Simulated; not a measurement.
Fe₃Co: vibrational free energy, entropy and heat capacity

These are results of an electronic-structure code, DFT PBE, scalar-relativistic, plane waves, PAW, not measurements. Cutoff 420 eV, 14×14×14 k-points (Γ-centred), Gaussian smearing of 0.20 eV. Collinear spin, site moments 2.4, 2.6, 2.6, 1.8 μB. Phonons by linear response, acoustic sum rule imposed.

Relaxed structure:
```
Fe Co
1.0
     0.00000    2.84654    2.84654
     2.84654    0.00000    2.84654
     2.84654    2.84654    0.00000
Fe Co
3 1
Direct
  0.50000 0.50000 0.50000
  0.25000 0.25000 0.25000
  0.75000 0.75000 0.75000
  0.00000 0.00000 0.00000
```

It was reached by relaxing an invented guess, and it needn't be the stable form of this composition. In a metal, frequencies and elastic constants depend on the k mesh and the smearing, soft modes and shear constants most. Some empty bands missed the eigensolver's threshold. The q mesh is coarse, so values between its points are rough.

Force constants from linear response on a 2×2×2 q mesh, interpolated to a fine mesh.

Phonon density of states, in bins of 5 cm⁻¹:
```json
{"bin centre (cm⁻¹)": "2.5", "share of modes (%)": "0.0"}
{"bin centre (cm⁻¹)": "7.5", "share of modes (%)": "0.0"}
{"bin centre (cm⁻¹)": "12.5", "share of modes (%)": "0.0"}
{"bin centre (cm⁻¹)": "17.5", "share of modes (%)": "0.0"}
{"bin centre (cm⁻¹)": "22.5", "share of modes (%)": "0.0"}
{"bin centre (cm⁻¹)": "27.5", "share of modes (%)": "0.0"}
{"bin centre (cm⁻¹)": "32.5", "share of modes (%)": "0.0"}
{"bin centre (cm⁻¹)": "37.5", "share of modes (%)": "0.0"}
{"bin centre (cm⁻¹)": "42.5", "share of modes (%)": "0.0"}
{"bin centre (cm⁻¹)": "47.5", "share of modes (%)": "0.1"}
{"bin centre (cm⁻¹)": "52.5", "share of modes (%)": "0.1"}
{"bin centre (cm⁻¹)": "57.5", "share of modes (%)": "0.1"}
{"bin centre (cm⁻¹)": "62.5", "share of modes (%)": "0.1"}
{"bin centre (cm⁻¹)": "67.5", "share of modes (%)": "0.1"}
{"bin centre (cm⁻¹)": "72.5", "share of modes (%)": "0.1"}
{"bin centre (cm⁻¹)": "77.5", "share of modes (%)": "0.2"}
{"bin centre (cm⁻¹)": "82.5", "share of modes (%)": "0.2"}
{"bin centre (cm⁻¹)": "87.5", "share of modes (%)": "0.2"}
{"bin centre (cm⁻¹)": "92.5", "share of modes (%)": "0.3"}
{"bin centre (cm⁻¹)": "97.5", "share of modes (%)": "0.3"}
{"bin centre (cm⁻¹)": "102.5", "share of modes (%)": "0.3"}
{"bin centre (cm⁻¹)": "107.5", "share of modes (%)": "0.4"}
{"bin centre (cm⁻¹)": "112.5", "share of modes (%)": "0.4"}
{"bin centre (cm⁻¹)": "117.5", "share of modes (%)": "0.5"}
{"bin centre (cm⁻¹)": "122.5", "share of modes (%)": "0.6"}
{"bin centre (cm⁻¹)": "127.5", "share of modes (%)": "0.6"}
{"bin centre (cm⁻¹)": "132.5", "share of modes (%)": "0.7"}
{"bin centre (cm⁻¹)": "137.5", "share of modes (%)": "0.8"}
{"bin centre (cm⁻¹)": "142.5", "share of modes (%)": "0.9"}
{"bin centre (cm⁻¹)": "147.5", "share of modes (%)": "1.1"}
{"bin centre (cm⁻¹)": "152.5", "share of modes (%)": "1.2"}
{"bin centre (cm⁻¹)": "157.5", "share of modes (%)": "1.5"}
{"bin centre (cm⁻¹)": "162.5", "share of modes (%)": "1.6"}
{"bin centre (cm⁻¹)": "167.5", "share of modes (%)": "1.9"}
{"bin centre (cm⁻¹)": "172.5", "share of modes (%)": "2.5"}
{"bin centre (cm⁻¹)": "177.5", "share of modes (%)": "2.8"}
{"bin centre (cm⁻¹)": "182.5", "share of modes (%)": "3.1"}
{"bin centre (cm⁻¹)": "187.5", "share of modes (%)": "3.4"}
{"bin centre (cm⁻¹)": "192.5", "share of modes (%)": "3.3"}
{"bin centre (cm⁻¹)": "197.5", "share of modes (%)": "4.4"}
{"bin centre (cm⁻¹)": "202.5", "share of modes (%)": "4.0"}
{"bin centre (cm⁻¹)": "207.5", "share of modes (%)": "4.1"}
{"bin centre (cm⁻¹)": "212.5", "share of modes (%)": "3.5"}
{"bin centre (cm⁻¹)": "217.5", "share of modes (%)": "3.3"}
{"bin centre (cm⁻¹)": "222.5", "share of modes (%)": "3.0"}
{"bin centre (cm⁻¹)": "227.5", "share of modes (%)": "3.3"}
{"bin centre (cm⁻¹)": "232.5", "share of modes (%)": "2.8"}
{"bin centre (cm⁻¹)": "237.5", "share of modes (%)": "2.2"}
{"bin centre (cm⁻¹)": "242.5", "share of modes (%)": "2.7"}
{"bin centre (cm⁻¹)": "247.5", "share of modes (%)": "2.5"}
{"bin centre (cm⁻¹)": "252.5", "share of modes (%)": "2.4"}
{"bin centre (cm⁻¹)": "257.5", "share of modes (%)": "2.4"}
{"bin centre (cm⁻¹)": "262.5", "share of modes (%)": "3.1"}
{"bin centre (cm⁻¹)": "267.5", "share of modes (%)": "1.3"}
{"bin centre (cm⁻¹)": "272.5", "share of modes (%)": "1.1"}
{"bin centre (cm⁻¹)": "277.5", "share of modes (%)": "3.3"}
{"bin centre (cm⁻¹)": "282.5", "share of modes (%)": "4.4"}
{"bin centre (cm⁻¹)": "287.5", "share of modes (%)": "5.6"}
{"bin centre (cm⁻¹)": "292.5", "share of modes (%)": "5.2"}
{"bin centre (cm⁻¹)": "297.5", "share of modes (%)": "3.2"}
{"bin centre (cm⁻¹)": "302.5", "share of modes (%)": "2.0"}
{"bin centre (cm⁻¹)": "307.5", "share of modes (%)": "0.5"}
```

Problem. What is the zero-point energy per atom?

Solution. 41.5 meV.

Problem. How large are the vibrational entropy and heat capacity at 300 K?

Solution. S = 3.05 k_B and C_V = 2.72 k_B per atom, 91 % of the Dulong–Petit value.

Problem. Tabulate them against temperature.

Solution.
```tsv
T (K)	F_vib (meV/atom)	S (k_B/atom)	C_V (k_B/atom)
100	39.9	0.64	1.39
200	28.4	2.00	2.42
300	6.5	3.05	2.72
400	-23.4	3.85	2.84
500	-59.4	4.49	2.89
600	-100.4	5.02	2.93
700	-145.6	5.47	2.95
800	-194.5	5.86	2.96
900	-246.5	6.21	2.97
1000	-301.4	6.52	2.97
```

Time and hardware: the PBE phonon run behind this took 39 min of wall time on 4 threads of AMD EPYC (Zen 3), with a peak memory of 5 GiB. The command was `dft run input.yaml --threads 4 --pin off --max-ram 8192MiB --backend cpu --events-out ev --progress --plain --runs-dir out`. The host was shared with other jobs. The program was a development build.
